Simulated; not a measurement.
## F started in the widest void in rocksalt MgO, 65 atoms, charge −1

All numbers come from an electronic-structure code (PAW, plane waves, no spin–orbit coupling) at the single k point (¼, ¼, ¼) without its symmetry partners. The atoms were relaxed with PBEsol in a fixed cell; other functionals are single points on those atoms unless said otherwise. The valence top and gap of the host come from its small cell on a dense mesh, with the band extrema sought between the mesh points, lined up by the mean potential, PBEsol gap 4.62 eV, HSE06 gap 6.46 eV. The charge correction uses an assumed dielectric constant of 9.8.

Cell: a = 8.429 Å, b = 8.429 Å, c = 8.429 Å, α = 90.00°, β = 90.00°, γ = 90.00°.

Nearest atoms after relaxation, from the placed atom (for vacancies from the middle of the vacant sites): Mg at 1.88 Å, Mg at 1.88 Å, Mg at 1.88 Å, Mg at 1.88 Å, O at 2.17 Å, O at 2.17 Å, O at 2.17 Å, O at 2.17 Å.

Chemical potentials μ are those of reference phases of the elements at zero temperature by the same functional (the usual solids, diamond for C, grey Sn, and the molecules H2, N2, O2, F2, Cl2, Br2 and S8).

```
functional  E(defect) − E(host) − Σ nμ + q·E_VBM (eV)  monopole (eV)  alignment (eV)  formation energy at E_F = VBM (eV)  moment (μB)              wall time, shared host
    PBEsol                                       3.62           0.25           -0.14                                3.73  0 (no spin)  5.6 s on NVIDIA GB200 (relaxation)
```

Q: Estimate the formation energy and moment that HSE06 gives on these atoms.

A: 4.83 eV at E_F = VBM (4.71 eV before the monopole term 0.25 eV and the alignment -0.13 eV), moment 0 (no spin).

Q: How does the monopole term follow by hand for this cubic cell?

A: q²·α·e²/(4πε₀)/(2εL) with the Madelung constant α = 2.837 and e²/4πε₀ = 14.40 eV·Å: 1 × 2.837 × 14.40 / (2 × 9.8 × 8.429) = 0.25 eV.

HSE06 one-electron levels near the gap (the ten most localised at most), from the host's valence top, not corrected for the charge's images:

| level (eV) | spin | filling | atoms sharing it | element of the atom with most weight |
| --- | --- | --- | --- | --- |
| -0.28 | both | 2.00 | 14.1 | O |
| -0.19 | both | 2.00 | 10.8 | O |
| -0.07 | both | 2.00 | 24.2 | spread |
| -0.07 | both | 2.00 | 24.3 | spread |
| 0.45 | both | 2.00 | 3.4 | O |
| 0.57 | both | 2.00 | 5.2 | O |
| 0.57 | both | 2.00 | 5.2 | O |

All elements are taken at their own reference at once; growth conditions shift these energies, within the limits that competing phases set.

One k point and a cell of this size can leave errors of several tenths of an eV in such numbers.
